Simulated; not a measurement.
**AlIn$_{3}$N$_{4}$: computed properties**

Method: DFT PBE, scalar-relativistic, plane waves, PAW.

Plane waves to 420 eV, a k mesh through Γ of 8×8×8 on the computed 8-atom cell and Gaussian smearing (0.02 eV); no spin polarisation.

The structure is relaxed at this level of theory with its symmetry kept, and needn't be the ground state of this composition.

Space group Pm-3m (No. 221), cubic, a = 4.588 Å. Al has 6 N at 2.29 Å; around In lie 6 N at 2.29 Å; N on a site of symmetry 4/mmm has 2 Al at 2.29 Å and 4 In at 2.29 Å; around N on a site of symmetry m-3m lie 6 In at 2.29 Å.

* Volume per atom: 12.07 Å³
* Formation energy from the elements' standard states (uncorrected): +0.142 eV/atom
* Kohn–Sham band gap: 0.35 eV
* Orbital (Löwdin) character of the top 1 eV of the valence band: N 2p 89 %
* Orbital (Löwdin) character of the lowest 1 eV of the conduction band: In 5s 40 %, Al 3s 28 %, N 2s 16 %, N 2p 10 %
* Bader charge by site (e): Al (1 in the cell) 2.28, In (3 in the cell) 1.57, N (3 in the cell) -1.81, N (1 in the cell) -1.56

Another cell of AlIn3N4 relaxed alike, in P-43m, lies 0.34 eV/atom lower, so this cell isn't the stable form at this level.

The cell was found from a structure generator's guess, not taken from experiment. Kohn–Sham gaps at this level usually fall short of measured ones. Löwdin shares on free-atom orbitals overweight diffuse shells in the empty bands.

Wall-clock times with 8 atoms in the input, where recorded: PBE cell relaxation (2 runs), 13 s each; PBE single point, 75 s. They ran on one thread of AMD EPYC 9R45 (Zen 5). Launch command: `dft run input.yaml --threads 1 --pin off --max-ram 2560MiB --backend cpu --events-out ev --progress --plain --runs-dir out`. The times give a sense of scale, and aren't a controlled comparison. The hosts were shared, and the program was a development build.
